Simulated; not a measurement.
# GeI2: a single-point run

Aim: a sound single-point run of GeI2. The structure is shown as the input types it.

The COD entry's cell or inner coordinates are ideal or old and differ from later refinements, so a difference from it is no clean test against experiment.

Program: an electronic-structure code. Level of theory: density functional or hybrid calculation with the settings of its input, plane waves (as first typed). These are calculated values, not measurements.

**1. The structure to begin with**

The structure is trigonal, space group P-3m1 (No. 164). The conventional cell has a = 4.224 Å, b = 4.224 Å, c = 6.883 Å, α = 90.00°, β = 90.00°, γ = 120.00°. Around Ge (site symmetry -3m) lie 6 I at 3.00 Å. I (site symmetry 3m) has 3 Ge at 3.00 Å as nearest neighbours.

Structure file:

```cif
data_structure
_symmetry_space_group_name_H-M 'P 1'
_symmetry_Int_Tables_number 1
_cell_length_a 4.2244
_cell_length_b 4.2244
_cell_length_c 6.8833
_cell_angle_alpha 90.000
_cell_angle_beta 90.000
_cell_angle_gamma 120.000
_cell_volume 106.38
loop_
_atom_site_label
_atom_site_type_symbol
_atom_site_fract_x
_atom_site_fract_y
_atom_site_fract_z
_atom_site_occupancy
Ge1 Ge 0.00000 0.00000 0.00000 1
I1 I 0.33333 0.66667 0.25372 1
I2 I 0.66667 0.33333 0.74628 1
```

**2. The calculation**

Input file input.yaml:

```yaml
crystal:
  lattice:
    - [4.2244272767, 0.0, 0.0]
    - [-2.1122136383, 3.6584613381, 0.0]
    - [0.0, 0.0, 6.8833111249]
  atoms:
    - { symbol: Ge, position: [0.0, 0.0, 0.0] }
    - { symbol: I, position: [0.3333333333, 0.6666666667, 0.2537184242] }
    - { symbol: I, position: [0.6666666667, 0.3333333333, 0.7462815758] }
kpoints:
  mp_grid: { grid: [6, 6, 4] }
hamiltonian:
  xc: r2scan
scf:
  occupations: { method: fixed }
  n_extra_bands: 4
  max_iter: 64
output:
  forces: true
  stress: true
  eigenvalues: true
basis:
  ecutrho_ratio: 2
```

Started as:

```
> dft run input.yaml --threads 4 --pin off --max-ram 3686MiB --backend cpu --events-out ev --progress --plain --runs-dir out
```

**Question.** How will this run end, and is anything wrong with its input?

This run ends as converged, with warnings (cutoff below recommended). Its log warns: «basis.ecutrho_ratio = 2 (ecutrho = 1000 eV) is below the records' recommended 2000 eV»

Look at the input: basis.ecutrho_ratio is 2. The density cutoff must be at least four times the energy cutoff of the waves.

The test: delete basis.ecutrho_ratio (the default then holds).

Timing: the run behind this (3 atoms in its input) needed 9.3 s of wall time on 4 threads (processor not recorded). The program was a development build.
